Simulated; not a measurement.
Level of theory: DFT PBE, scalar-relativistic, plane waves, PAW. All cells share a 420 eV cutoff and Γ-centred k meshes spaced about 0.3 Å⁻¹ or finer (0.25 for metals, 2π included). No spin polarisation.

Temperature and zero-point effects are left out.

Two forms of In7O were relaxed alike.

A.

Space group F-43m (No. 216). a = 9.647 Å, b = 9.647 Å, c = 9.647 Å, α = 90.00°, β = 90.00°, γ = 90.00°
```tsv
atom	site	symmetry	x	y	z
In	24f	2.mm	0.7452	0.0000	0.0000
In	4d	-43m	0.2500	0.2500	0.7500
O	4a	-43m	0.0000	0.0000	0.0000
```

B.

Space group R-3:H (No. 148). a = 9.035 Å, b = 9.035 Å, c = 8.449 Å, α = 90.00°, β = 90.00°, γ = 120.00°
| atom | site | symmetry | x | y | z |
| --- | --- | --- | --- | --- | --- |
| In | 18f | 1 | 0.4319 | 0.2986 | 0.5102 |
| In | 3b | -3. | 0.0000 | 0.0000 | 0.5000 |
| O | 3a | -3. | 0.0000 | 0.0000 | 0.0000 |

**Question.** Which form is favoured at zero pressure, and by what margin per atom?

**Answer.** B is lower, by 73 meV/atom. A has space group F-43m (No. 216), 28.1 Å³/atom and no gap on its mesh; B has space group R-3 (No. 148), 24.9 Å³/atom and no gap. The denser one is the lower, and pressure would at first widen the difference. In A, In on a site of symmetry 2mm has 1 O at 2.46 Å and 10 In at 3.35–3.48 Å; around In on a site of symmetry -43m lie 12 In at 3.41 Å and 4 O at 4.18 Å; O has 6 In at 2.46 Å and 4 In at 4.18 Å. In B, In on a site of symmetry 1 is surrounded by 1 O at 2.48 Å and 12 In at 3.21–3.59 Å; In on a site of symmetry -3 is surrounded by 12 In at 3.37–3.46 Å; around O lie 6 In at 2.48 Å. Both come from trial cells of a structure search, whose lowest cell (P-3m1, 24.6 Å³/atom) lies 54 meV/atom below the lower of the two.

Trial moments fell under 0.15 μB along the way in F-43m and R-3; another start might hold them. Cells relaxed within their symmetry can be saddle points. Some structure types and database cells were kept out of the candidates from the start, so a known form may be missing.

Wall-clock times with 8 atoms in the input, where recorded: PBE single point (4 runs), 31 to 54 s each; PBE cell relaxation (3 runs), 2.9 to 6.9 min each. They ran on one thread of Intel Xeon at 2.5 GHz (Skylake/Cascade Lake). Launch command: `dft run input.yaml --threads 1 --pin off --max-ram 2560MiB --backend cpu --events-out ev --progress --plain --runs-dir out`. The times give a sense of scale, and aren't a controlled comparison. The hosts were shared, so the times are rough. The program was a development build.
